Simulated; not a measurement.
**Ca$_{5}$Zn$_{3}$, a known structure type with other elements, at an estimated volume**

```xyz
16
Lattice="0.0000 7.6656 0.0000 7.6656 0.0000 0.0000 3.8328 3.8328 -6.8807" Properties=species:S:1:pos:R:3 pbc="T T T"
Ca    5.0938    8.9266   -4.8619
Ca    6.4046    5.0938   -4.8619
Ca   10.2374    6.4046   -4.8619
Ca    8.9266   10.2374   -4.8619
Ca    5.0938    6.4046   -2.0188
Ca    6.4046    2.5718   -2.0188
Ca    2.5718    1.2610   -2.0188
Ca    1.2610    5.0938   -2.0188
Ca    0.0000    0.0000    0.0000
Ca    3.8328    3.8328    0.0000
Zn    3.8328    3.8328   -3.4403
Zn    7.6656    7.6656   -3.4403
Zn    2.8186    6.6514    0.0000
Zn    1.0142    2.8186    0.0000
Zn    4.8470    1.0142    0.0000
Zn    6.6514    4.8470    0.0000
```

Single point with PBE, no spin polarisation. Cutoff 420 eV, PAW datasets, 4×4×4 Γ-centred k mesh, cold filling (width 0.0174 eV).

Stress: The pressure is 6.0 GPa (compression positive), so with the atoms held at these fractions the cell would first expand.
Forces: The largest is on Zn13 (and as large on other atoms): 0.39 eV/Å, components (0.28, 0.28, 0.00). It makes 0° with the line to a nearest neighbour, Zn15 at 2.87 Å, pointing towards it.
At the Fermi level: It is a metal, with about 14 states/eV a cell as the mean within 0.25 eV of the Fermi level.
Formation energy: -0.12 eV an atom against the elements' usual phases (free molecules for gases, crystals otherwise, with no correction for O₂ or N₂), so it is bound against them; other compounds may still compete. Relaxing would lower it.

Origin: a known structure type with other elements, at an estimated volume, so it need not be a known compound.

The run behind this (16 atoms in its input) took 2.9 min of wall time on one thread (processor not recorded). The program was a development build.
